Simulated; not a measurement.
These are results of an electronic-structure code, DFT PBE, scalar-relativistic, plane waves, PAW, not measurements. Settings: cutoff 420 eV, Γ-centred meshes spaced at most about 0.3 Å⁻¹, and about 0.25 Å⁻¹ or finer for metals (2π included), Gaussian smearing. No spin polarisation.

Each guess is relaxed in cell and atoms at zero pressure, on a coarse mesh first where it starts far from rest and then on a converged one. The steps can't lower the symmetry of the start, but it can rise. Energies are static (0 K, no zero-point motion).

Two unrelaxed guesses for SiBr5:

A.

```
Si Br
1.0
     4.61324    0.00000    0.00000
    -2.30662    3.99518    0.00000
     0.00000    0.00000   11.22695
Si Br
1 5
Direct
  0.00000 0.00000 0.50000
  0.50000 0.00000 0.00000
  0.00000 0.50000 0.00000
  0.50000 0.50000 0.00000
  0.33333 0.66667 0.50000
  0.66667 0.33333 0.50000
```

B.

```
Si Br
1.0
     6.53539    0.00000    0.00000
    -3.26770    5.65981    0.00000
     0.00000    0.00000    5.21741
Si Br
1 5
Direct
  0.00000 0.00000 0.00000
  0.00000 0.50000 0.50000
  0.33333 0.66667 0.00000
  0.66667 0.33333 0.00000
  0.50000 0.00000 0.50000
  0.50000 0.50000 0.50000
```

Question: Where do they end, and which end is lower?

Answer: Both fall into one structure. A: P6/mmm at 34.5 Å³/atom → P6/mmm at 40.3 Å³/atom; B: P6/mmm at 32.2 Å³/atom → P6/mmm at 40.3 Å³/atom. Conventional cell: a = 5.512 Å, c = 9.191 Å. Around Si lie 6 Br at 3.18 Å; Br on a site of symmetry mmm is surrounded by 4 Br at 2.76 Å; Br on a site of symmetry -6m2 has 3 Br at 3.18 Å and 3 Si at 3.18 Å.

```yaml
crystal:
  lattice:
    - [5.51196, 0.00000, 0.00000]
    - [-2.75598, 4.77350, 0.00000]
    - [0.00000, 0.00000, 9.19146]
  atoms:
    - { symbol: Si, position: [0.00000, 0.00000, 0.50000] }
    - { symbol: Br, position: [0.50000, 0.00000, 0.00000] }
    - { symbol: Br, position: [0.00000, 0.50000, 0.00000] }
    - { symbol: Br, position: [0.50000, 0.50000, 0.00000] }
    - { symbol: Br, position: [0.33333, 0.66667, 0.50000] }
    - { symbol: Br, position: [0.66667, 0.33333, 0.50000] }
```

Ends held by symmetry can be saddle points. This end isn't the lowest form computed: that has space group P-3m1 (No. 164) and lies 1.06 eV/atom below it. Even the lowest of the cells shown lies +0.39 eV/atom against the elements. No dispersion correction is applied, so the spacing and binding between layers, chains or molecules are poorly described. An odd number of electrons in the primitive cell allows no gap without spin; a larger cell or a magnetic state could open one. Some candidate types were left out of the draw beforehand, so a known form may be missing.
